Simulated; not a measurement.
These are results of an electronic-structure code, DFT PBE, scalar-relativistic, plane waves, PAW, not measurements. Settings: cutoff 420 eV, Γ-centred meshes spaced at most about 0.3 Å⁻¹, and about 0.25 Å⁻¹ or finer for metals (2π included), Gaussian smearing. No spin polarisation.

Temperature and zero-point effects are left out.

**Question.** Order these relaxed structures of SnBr4Cl by energy, lowest first, with the energy over the lowest of them.
A. Space group P4mm (No. 99), tetragonal, a = 4.512 Å, c = 12.435 Å. Around Sn lie 1 Br at 2.51 Å and 4 Br at 3.20 Å; around Br on its first site lie 4 Br at 3.22 Å; Br on its second site has 1 Cl at 3.06 Å and 4 Sn at 3.20 Å; Cl is surrounded by 1 Br at 2.18 Å and 1 Br at 3.06 Å; 2 more sites not described.
B. Space group P4/mmm (No. 123), tetragonal, a = 5.498 Å, c = 8.461 Å. Sn is surrounded by 2 Br at 2.52 Å and 4 Br at 2.75 Å; Br on a site of symmetry mmm is surrounded by 2 Sn at 2.75 Å; Br on a site of symmetry 4mm has 1 Sn at 2.52 Å, 1 Br at 3.43 Å, 4 Br at 3.73 Å and 4 Cl at 4.25 Å; Cl is surrounded by 8 Br at 4.25 Å (long against covalent radii, as for large ions).

**Answer.** A (0 meV/atom), B (29 meV/atom). Counting Br or Sn atoms around Cl (for each partner element, those within 1.25 times its shortest distance or 1.15 times the sum of covalent radii, where it is the nearest in units of that sum or under 1.3; a plus sign parts groups by distance over the sum of covalent radii; the shortest distance is added where it exceeds 1.18 times the sum of covalent radii): A has Cl 1; B has Cl 8+8 from 4.2 Å. Both come from invented guesses.

For metals, differences of a few meV/atom aren't resolved. Weakly bound directions are ill-defined at this level, which has no dispersion term (P4mm, P4/mmm), and this can change margins and order among such cells. In P4mm, P4/mmm an odd number of electrons in the primitive cell allows no gap without spin; a larger cell or a magnetic state could open one. Cells relaxed within their symmetry can be saddle points. Some types were kept out of the candidates beforehand, so the set may lack a known form.
